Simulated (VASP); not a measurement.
# KTiS2 (R-3m) in VASP: single point with r2SCAN

Aim: the single point of KTiS2 with r2SCAN.

Everything below comes from runs of VASP 6.6.1. Logs are shortened: lines on timing, memory, paths and dates and some standing lists are left out, and cuts for length are marked.

**1. The structure**

It takes space group R-3m (No. 166, trigonal). The conventional cell has a = 3.522 Å, b = 3.522 Å, c = 21.407 Å, α = 90.00°, β = 90.00°, γ = 120.00°. S (site symmetry 3m) is surrounded by 3 Ti at 2.46 Å. K (site symmetry -3m) is surrounded by 6 S at 2.98 Å. Ti (site symmetry -3m) has 6 S at 2.46 Å as nearest neighbours.

The cell was built by a generator and needn't be a form met in nature.

**2. Single point, r2SCAN**

Contents of POSCAR:

```
KTiS2
1.0
    3.5220051731      0.0000002792      0.0000000827
   -1.7610028284      3.0501458126     -0.0000008270
   -0.0000000063     -2.0334287967      7.1356360509
S K Ti
2 1 1
Direct
    0.2686381775      0.5372763550      0.8059145325
    0.7313618225      0.4627236450      0.1940854675
    0.5000000000      0.0000000000      0.5000000000
    0.0000000000      0.0000000000      0.0000000000
```

Contents of INCAR.step1:

```
SYSTEM = KTiS2
ALGO = Normal
EDIFF = 1E-4
ENCUT = 520
GGA = PE
ISMEAR = -1
LASPH = .True.
LCHARG = .False.
LREAL = .False.
LWAVE = .True.
NBANDS = 24
NELM = 100
PREC = Accurate
SIGMA = 0.0132
```

Contents of INCAR.step2:

```
SYSTEM = KTiS2
ALGO = Normal
EDIFF = 1E-7
ENCUT = 520
ISIF = 2
ISMEAR = -1
ISTART = 1
LASPH = .True.
LCHARG = .False.
LMIXTAU = .True.
LREAL = .False.
LWAVE = .False.
METAGGA = R2SCAN
NBANDS = 24
NELM = 100
PREC = Accurate
SIGMA = 0.0132
```

Contents of KPOINTS:

```
k-points
0
Gamma
  7 7 7
  0 0 0
```

Potentials or basis: VASP PAW PBE potentials, release 64 (S, K_sv, Ti_sv).

Launch:

```console
$ cat potpaw_PBE.64/S/POTCAR potpaw_PBE.64/K_sv/POTCAR potpaw_PBE.64/Ti_sv/POTCAR > POTCAR
$ cp INCAR.step1 INCAR
$ mpirun -np 1 vasp_std > vasp.out
$ cp INCAR.step2 INCAR
$ mpirun -np 1 vasp_std > vasp.out
```

OUTCAR:

```text
SYSTEM = KTiS2
   EDIFF = 1E-7
   ENCUT = 520
   ISIF = 2
   ISMEAR = -1
   ISTART = 1
   LASPH = .True.
   LREAL = .False.
   METAGGA = R2SCAN
   NELM = 100
   PREC = Accurate

 ion  position               nearest neighbor table
   1  0.269  0.537  0.806-   4 2.46   4 2.46   4 2.46   3 2.98   3 2.98   3 2.98
   2  0.731  0.463  0.194-   4 2.46   4 2.46   4 2.46   3 2.98   3 2.98   3 2.98
   3  0.500  0.000  0.500-   1 2.98   2 2.98   1 2.98   2 2.98   2 2.98   1 2.98
   4  0.000  0.000  0.000-   1 2.46   2 2.46   2 2.46   1 2.46   1 2.46   2 2.46

  LATTYP: Found a trigonal (rhomboedric) cell.
 ALAT       =     7.4197125633
 COS(alpha) =     0.8873384243

  Lattice vectors:

 A1 = (  -0.0000000063,  -2.0334287967,   7.1356360509)
 A2 = (   1.7610023384,   1.0167172951,   7.1356353066)
 A3 = (  -1.7610028347,   1.0167170159,   7.1356352239)

Analysis of symmetry for initial positions (statically):
=====================================================================
 Subroutine PRICEL returns:
 Original cell was already a primitive cell.

 Routine SETGRP: Setting up the symmetry group for a
 trigonal (rhombohedral) supercell.

 Subroutine GETGRP returns: Found 12 space group operations
 (whereof 12 operations were pure point group operations)
 out of a pool of 12 trial point group operations.

The static configuration has the point symmetry D_3d.

Analysis of symmetry for dynamics (positions and initial velocities):
=====================================================================
 Subroutine PRICEL returns:
 Original cell was already a primitive cell.

 Routine SETGRP: Setting up the symmetry group for a
 trigonal (rhombohedral) supercell.

 Subroutine GETGRP returns: Found 12 space group operations
 (whereof 12 operations were pure point group operations)
 out of a pool of 12 trial point group operations.

The dynamic configuration has the point symmetry D_3d.

 Subroutine INISYM returns: Found 12 space group operations
 (whereof 12 operations are pure point group operations),
 and found     1 'primitive' translations

----------------------------------------------------------------------------------------

                                     Primitive cell

  volume of cell :      76.6555

  direct lattice vectors                    reciprocal lattice vectors
     3.522005173  0.000000279  0.000000083     0.283929154  0.163926616  0.046713860
    -1.761002828  3.050145813 -0.000000827    -0.000000028  0.327853188  0.093427707
    -0.000000006 -2.033428797  7.135636051    -0.000000003  0.000000036  0.140141687

  length of vectors
     3.522005173  3.522005173  7.419712563     0.331164438  0.340905337  0.140141687

  position of ions in fractional coordinates (direct lattice)
     0.268638178  0.537276355  0.805914532
     0.731361822  0.462723645  0.194085468
     0.500000000  0.000000000  0.500000000
     0.000000000  0.000000000  0.000000000

  ion indices of the primitive-cell ions
   primitive index   ion index
                 1           1
                 2           2
                 3           3
                 4           4

----------------------------------------------------------------------------------------

 KPOINTS: k-points

Automatic generation of k-mesh.
 Grid dimensions read from file:
 generate k-points for:    7    7    7

 Generating k-lattice:

  Cartesian coordinates                     Fractional coordinates (reciprocal lattice)
     0.040561308  0.023418088  0.006673409     0.142857143 -0.000000000  0.000000000
    -0.000000004  0.046836170  0.013346815    -0.000000000  0.142857143  0.000000000
    -0.000000000  0.000000005  0.020020241     0.000000000  0.000000000  0.142857143

  Length of vectors
     0.047309205  0.048700762  0.020020241

  Shift w.r.t. Gamma in fractional coordinates (k-lattice)
     0.000000000  0.000000000  0.000000000

 Subroutine IBZKPT returns following result:
 ===========================================

 Found     44 irreducible k-points:

 Following reciprocal coordinates:
            Coordinates               Weight
  0.000000  0.000000  0.000000      1.000000
  0.142857  0.000000  0.000000      6.000000
  0.285714  0.000000  0.000000      6.000000
  0.428571 -0.000000  0.000000      6.000000
 -0.000000  0.142857  0.000000      6.000000
  0.142857  0.142857  0.000000     12.000000
[... 16 lines left out ...]
 -0.000000  0.142857  0.142857      6.000000
  0.142857  0.142857  0.142857     12.000000
 [... further k-points ...]
   k-points           NKPTS =     44   k-points in BZ     NKDIM =     44   number of bands    NBANDS=     24
   number of dos      NEDOS =    301   number of ions     NIONS =      4
   total plane-waves  NPLWV =  43904
   dimension x,y,z NGX =    28 NGY =   28 NGZ =   56
   dimension x,y,z NGXF=    56 NGYF=   56 NGZF=  112
   ions per type =               2   1   1
   NGX,Y,Z   is equivalent  to a cutoff of  13.22, 13.22, 12.55 a.u.
   NGXF,Y,Z  is equivalent  to a cutoff of  26.43, 26.43, 25.09 a.u.
 SYSTEM =  KTiS2
   PREC   = accura    normal or accurate (medium, high low for compatibility)
   ISTART =      1    job   : 0-new  1-cont  2-samecut
   ICHARG =      0    charge: 1-file 2-atom 10-const
   ISPIN  =      1    spin polarized calculation?
   LNONCOLLINEAR =      F non collinear calculations
   LSORBIT =      F    spin-orbit coupling
   LASPH  =      T    aspherical Exc in radial PAW
   ENCUT  =  520.0 eV  38.22 Ry    6.18 a.u.   6.55  6.55 13.80*2*pi/ulx,y,z
   NELM   =    100;   NELMIN=  2; NELMDL=  0     # of ELM steps
   EDIFF  = 0.1E-06   stopping-criterion for ELM
   LREAL  =      F    real-space projection
   EDIFFG = 0.1E-05   stopping-criterion for IOM
   NSW    =      0    number of steps for IOM
   IBRION =     -1    ionic relax: 0-MD 1-quasi-New 2-CG
   NFREE  =      0    steps in history (QN), initial steepest desc. (CG)
   ISIF   =      2    stress and relaxation
   ISYM   =      2    0-nonsym 1-usesym 2-fastsym
   POTIM  = 0.5000    time-step for ionic-motion
   TEBEG  =    0.0;   TEEND  =   0.0 temperature during run
   PSTRESS=    0.0 pullay stress
   NELECT =      33.0000    total number of electrons
   NUPDOWN=      -1.0000    fix difference up-down
   EMIN   =  10.00;   EMAX   =-10.00  energy-range for DOS
   EFERMI =   0.00;   METHOD = LEGACY
   ISMEAR =    -1;   SIGMA  =   0.01  broadening in eV -4-tet -1-fermi 0-gaus
   EFERMI_NEDOS =   21; number of points for ismear=-14 and -15
   IALGO  =     38    algorithm
   IMIX   =      4    mixing-type and parameters
     AMIX     =   0.40;   BMIX     =  1.00
     AMIX_MAG =   1.60;   BMIX_MAG =  1.00
  volume/ion in A,a.u.               =      19.16       129.32
  Fermi-wavevector in a.u.,A,eV,Ry     =   1.236133  2.335952 20.790025  1.528024
  Thomas-Fermi vector in A             =   2.370754
   LORBIT       =      0    0 simple, 1 ext, 2 COOP (PROOUT), +10 PAW based schemes
   METAGGA = R2SCAN    functional components
   LHFCALC =     F    Hartree Fock is set to
   AEXX    =    0.0000 exact exchange contribution
   IVDW    =     0    specifies the selected vdW correction
   LEPSILON=     F    determine dielectric tensor
   LRPA    =     F    only Hartree local field effects (RPA)
 non-spin polarized calculation
  energy-cutoff  :      520.00
  volume of cell :       76.66
 maximum number of plane-waves:      2096
 NGX is ok and might be reduce to    28
   NGX = 13   NGY = 13   NGZ = 27

 number of electron      33.0000005 magnetization

 Free energy of the ion-electron system (eV)
  ---------------------------------------------------
  ext. energy  EPLUGINS =         0.00000000
  ---------------------------------------------------
  free energy    TOTEN  =       -41.13910052 eV

  energy without entropy =      -41.13549445  energy(sigma->0) =      -41.13729749

 E-fermi :   6.1895     XC(G=0): -10.6157

 val. band max:        6.1868854721   @ k =   0.2857   0.1429   0.1429
 cond. band min:       6.1897138209   @ k =   0.1429   0.0000   0.0000
 fundamental gap:      0.0028283489
 Fermi energy:         6.1895164552

 k-point     1 :       0.0000    0.0000    0.0000
  band No.  band energies     occupation
      1     -54.2343      2.00000
      2     -29.4460      2.00000
      3     -29.4459      2.00000
      4     -29.3649      2.00000
      5     -26.4301      2.00000
      6      -9.7331      2.00000
[... 16 lines left out ...]
     23      11.0500      0.00000
     24      12.0050      0.00000

 k-point     2 :       0.1429    0.0000    0.0000
  band No.  band energies     occupation
      1     -54.2328      2.00000
      2     -29.4648      2.00000
      3     -29.4502      2.00000
      4     -29.3611      2.00000
      5     -26.4112      2.00000
      6      -9.6418      2.00000
[... 16 lines left out ...]
     23      11.4288      0.00000
     24      12.4776      0.00000

 k-point     3 :       0.2857    0.0000    0.0000
  band No.  band energies     occupation
      1     -54.2293      2.00000
      2     -29.5069      2.00000
      3     -29.4598      2.00000
      4     -29.3523      2.00000
      5     -26.3681      2.00000
      6      -9.5561      2.00000
[... 16 lines left out ...]
     23      11.0167      0.00000
     24      12.4123      0.00000
[... 514 lines left out ...]
 k-point    23 :      -0.0000    0.1429    0.1429
  band No.  band energies     occupation
      1     -54.2328      2.00000
      2     -29.4648      2.00000
      3     -29.4502      2.00000
      4     -29.3611      2.00000
      5     -26.4111      2.00000
      6      -9.7700      2.00000
[... 16 lines left out ...]
     23      11.4532      0.00000
     24      12.3241      0.00000

 k-point    24 :       0.1429    0.1429    0.1429
  band No.  band energies     occupation
      1     -54.2303      2.00000
      2     -29.4925      2.00000
      3     -29.4599      2.00000
      4     -29.3548      2.00000
      5     -26.3801      2.00000
      6      -9.5658      2.00000
[... 16 lines left out ...]
     23      10.9228      0.00000
     24      12.7864      0.00000

 [... further k-points ...]

------------------------ aborting loop because EDIFF is reached ----------------------------------------

  FORCE on cell =-STRESS in cart. coord.  units (eV):
  Direction    XX          YY          ZZ          XY          YZ          ZX
  --------------------------------------------------------------------------------------
  -------------------------------------------------------------------------------------
  Total        2.4583021      2.4583021      2.4794343     -0.0000000      0.0000000     -0.0000000
  in kB       51.3810023     51.3810023     51.8226860     -0.0000000      0.0000001     -0.0000000
  external PRESSURE =      51.5282302 kB  Pullay stress =       0.0000000 kB

 VOLUME and BASIS-vectors are now :
 -----------------------------------------------------------------------------
  energy-cutoff  :      520.00
  volume of cell :       76.66
      direct lattice vectors                 reciprocal lattice vectors
     3.522005173  0.000000279  0.000000083     0.283929154  0.163926616  0.046713860
    -1.761002828  3.050145813 -0.000000827    -0.000000028  0.327853188  0.093427707
    -0.000000006 -2.033428797  7.135636051    -0.000000003  0.000000036  0.140141687

 POSITION                                       TOTAL-FORCE (eV/Angst)
 -----------------------------------------------------------------------------------
     -0.00000      0.00000      5.75071         0.000000     -0.000000     -0.003695
      1.76100      1.01672      1.38492        -0.000000      0.000000      0.003695
      1.76100     -1.01671      3.56782         0.000000      0.000000      0.000000
      0.00000      0.00000      0.00000         0.000000     -0.000000      0.000000
 -----------------------------------------------------------------------------------
    total drift:                               -0.000000      0.000000      0.000000

  FREE ENERGIE OF THE ION-ELECTRON SYSTEM (eV)
  ---------------------------------------------------
  free  energy   TOTEN  =       -41.1391005250 eV

  energy  without entropy=      -41.1354944510  energy(sigma->0) =      -41.13729749
```

Run time: 7.6 min. Hardware: 1 thread of AMD EPYC 7R13 (Zen 3), shared host; peak memory 0.23 GiB.

Results:

- Free energy: -41.1391 eV
- Pressure: 5.2 GPa
- Largest force: 0.004 eV/Å
- Band gap on the k mesh: none (metal or under the smearing width)

Forces on the atoms (eV/Å):
```
S    0.000  0.000 -0.004
S    0.000  0.000  0.004
K    0.000  0.000  0.000
Ti   0.000  0.000  0.000
```

Caveat: the PAW data sets were made with another functional, which shifts forces and pressure a little.
